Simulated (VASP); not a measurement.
Runs of VASP 6.6.1 on GdS. Symmetry: Fm-3m, No. 225, cubic system. Conventional cell: a = 5.613 Å, b = 5.613 Å, c = 5.613 Å, α = 90.00°, β = 90.00°, γ = 90.00°. Gd (site symmetry m-3m) is surrounded by 6 S at 2.81 Å. S (site symmetry m-3m) has 6 Gd at 2.81 Å as nearest neighbours. The cell comes from a database or a generator and needn't be the stable form of this composition.

```tsv
spin	U	fixed moment (μB)	gap on the mesh (eV)	pressure (GPa)	moment (μB)
non-collinear, random start, SOC	Gd f U = 5 eV	-	-	-0.6	7.03
collinear, ferromagnetic start	Gd f U = 5 eV	4	-	(b)	4.00
collinear, ferromagnetic start	Gd f U = 5 eV	-	none	(a)	7.08
collinear, ferromagnetic start	Gd f U = 4 eV	-	none	-0.6	7.08
collinear, random start	Gd f U = 5 eV	-	none	-0.5	7.08
collinear, ferromagnetic start	Gd f U = 4 eV	4	-	5.7	4.00
collinear, random start	Gd f U = 4 eV	-	none	-0.7	7.08
```

Alike in all rows: task single point; level PBE+U; potentials or basis VASP PAW PBE potentials, release 64 (Gd, S); cell as given; k mesh 6 × 6 × 6; cutoff (eV) 520; smearing gaussian 0.05 eV.

Fill in the values left out.

(a) -0.1; (b) 7.1.

Caveats: a cell with one magnetic atom can't hold antiferromagnetic order, which such compounds often take; spin-orbit coupling is left out, which moves the levels of the heavy elements (some runs); the moment is held away from its start (some runs); the total moment is fixed, so each spin has its own Fermi level (some runs).

A k mesh can miss the band edges, and rows without SOC leave out spin-orbit coupling on Gd.

A gap of «none» marks a metal or a gap under the smearing width.

Wall time of the runs with 2 atoms in the input: PBE+U single point (6 runs), 35 s to 1.8 min each; PBE+U single point with spin-orbit coupling, 8.4 min. They ran on one MPI rank of Intel Xeon Platinum 8559C (Emerald Rapids). Launch command of the longest: `mpirun -np 1 vasp_ncl > vasp.out`. Each time covers all that its run computed. The hosts were shared with other jobs.
